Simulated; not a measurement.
Computed with an electronic-structure code, DFT PBE, scalar-relativistic, plane waves, PAW. All cells share a 420 eV cutoff and Γ-centred k meshes spaced about 0.3 Å⁻¹ or finer (0.25 for metals, 2π included). No spin polarisation.

A search over trial structures of Mo2W3 gave this relaxed cell.

```
CELL_PARAMETERS angstrom
7.09161 0.00000 0.00000
0.00000 7.09161 0.00000
0.00000 0.00000 3.17969
ATOMIC_POSITIONS crystal
Mo 0.39979 0.79968 0.00000
Mo 0.60021 0.20032 0.00000
Mo 0.79968 0.60021 0.00000
Mo 0.20032 0.39979 0.00000
W 0.69942 0.89998 0.50000
W 0.00000 0.00000 0.00000
W 0.89998 0.30058 0.50000
W 0.10002 0.69942 0.50000
W 0.50000 0.50000 0.50000
W 0.30058 0.10002 0.50000
```

**Question.** Is it a true minimum?

**Answer.** As far as tested, yes. The phonons on a 1×1×2 q mesh of the computed 10-atom cell show no imaginary mode. (Phonon run: 6×6×10 k mesh, Gaussian smearing of 0.10 eV.) After random moves of the atoms it relaxes back. The optical modes at Γ run from 113 to 254 cm⁻¹. Mo has 8 W at 2.75 Å, 5 Mo at 3.17–3.18 Å and 1 W at 3.17 Å; around W on a site of symmetry m lie 6 Mo at 2.75 Å, 2 W at 2.75 Å and 6 W at 3.16–3.18 Å; around W on a site of symmetry 4/m lie 8 W at 2.75 Å, 4 Mo at 3.17 Å and 2 W at 3.18 Å; around W on a second site of symmetry 4/m lie 8 Mo at 2.75 Å and 6 W at 3.17–3.18 Å.

Spin–orbit coupling, which can matter for W, is left out. Phonons of metals hang on the k mesh and the smearing.

Wall times, where recorded: PBE cell relaxation (10 atoms), 7.6 min on one thread; PBE phonon run, 31 min on 3 threads. They ran on Intel Xeon at 2.5 GHz (Skylake/Cascade Lake). The times give a sense of scale, and aren't a controlled comparison. The hosts were shared with other jobs. The program was a development build.
